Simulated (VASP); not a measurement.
Here is a VASP 6.6.1 calculation.

The input INCAR:

```
SYSTEM = ZnCdSe2
PREC     = Normal         ! precision mode
ENCUT    = 520            ! plane-wave cutoff, eV
EDIFF    = 1E-4           ! SCF threshold, eV
ISMEAR   = 0              ! smearing method
SIGMA    = 0.15           ! smearing width, eV
LREAL    = .FALSE.        ! projectors in reciprocal space
LASPH    = .TRUE.         ! aspherical terms in the spheres
NELM     = 60             ! most SCF steps
ALGO     = Fast           ! electronic algorithm
ISIF     = 3              ! what is computed and relaxed
LWAVE    = .FALSE.        ! write WAVECAR
LCHARG   = .FALSE.        ! write CHGCAR
GGA      = PE             ! functional
IBRION   = 2              ! ionic algorithm
NSW      = 24             ! ionic steps
EDIFFG   = -0.08          ! ionic threshold
```

KPOINTS

```
Automatic mesh
0
G
  4 4 4
  0 0 0
```

Contents of POSCAR:

```
ZnCdSe2
1.0
   -2.8682610500      2.8682610500      5.8374906700
    2.8682610500     -2.8682610500      5.8374906700
    2.8682610500      2.8682610500     -5.8374906700
Zn Cd Se
2 2 4
Direct
    0.0000000000      0.0000000000      0.0000000000
    0.7500000000      0.2500000000      0.5000000000
    0.5000000000      0.5000000000      0.0000000000
    0.2500000000      0.7500000000      0.5000000000
    0.7529240800      0.7529240800      0.0000000000
    0.5029240800      0.0029240800      0.5000000000
    0.2470759200      0.2470759200      0.0000000000
    0.9970759200      0.4970759200      0.5000000000
```

Potentials or basis: VASP PAW PBE potentials, release 64 (Zn, Cd, Se).

Command:

```console
$ cat potpaw_PBE.64/Zn/POTCAR potpaw_PBE.64/Cd/POTCAR potpaw_PBE.64/Se/POTCAR > POTCAR
$ mpirun -np 1 vasp_std > vasp.out
```

(1) Predict the relaxed volume.

(2) What does it give for the relaxed cell?

Answers

(1) 21.73 Å³/atom.

(2) a = 6.782 Å, b = 6.782 Å, c = 6.782 Å, α = 130.99°, β = 130.99°, γ = 71.83°.

Caveat: the k mesh is coarse (spacing up to 0.39 Å⁻¹), so the values aren't converged.

Time and hardware: the PBE cell relaxation behind this (8 atoms in its input) took 9.9 min on one MPI rank of Intel Xeon Platinum 8259CL (Skylake/Cascade Lake). The host was shared, so the time is rough.
